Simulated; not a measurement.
Mo, A15: geometry optimisation

These are results of an electronic-structure code, DFT, r2SCAN, plane waves (500 eV) with PAW, scalar-relativistic, not measurements. (PAW data from PBE, frozen cores regenerated.)

k-point mesh 5×5×5, Fermi-Dirac smearing 0.1 eV, no spin polarisation. Cell and atoms relax.

Starting structure:

```xyz
8
Lattice="4.9960 0.0000 0.0000 0.0000 4.9960 0.0000 0.0000 0.0000 4.9960" Properties=species:S:1:pos:R:3 pbc="T T T"
Mo    0.0000    0.0000    0.0000
Mo    2.4980    2.4980    2.4980
Mo    1.2490    0.0000    2.4980
Mo    3.7470    0.0000    2.4980
Mo    2.4980    1.2490    0.0000
Mo    2.4980    3.7470    0.0000
Mo    0.0000    2.4980    1.2490
Mo    0.0000    2.4980    3.7470
```

What cell does the relaxation end in?

Pm-3n with a = 5.025 Å; 15.86 Å³ per atom against 15.59 at the start (1.8 %).

How much energy does the relaxation gain?

4.1 meV per atom.

The r2SCAN relaxation behind this (8 atoms in its input) took 53 s on 2 threads (processor not recorded). The program was a development build.
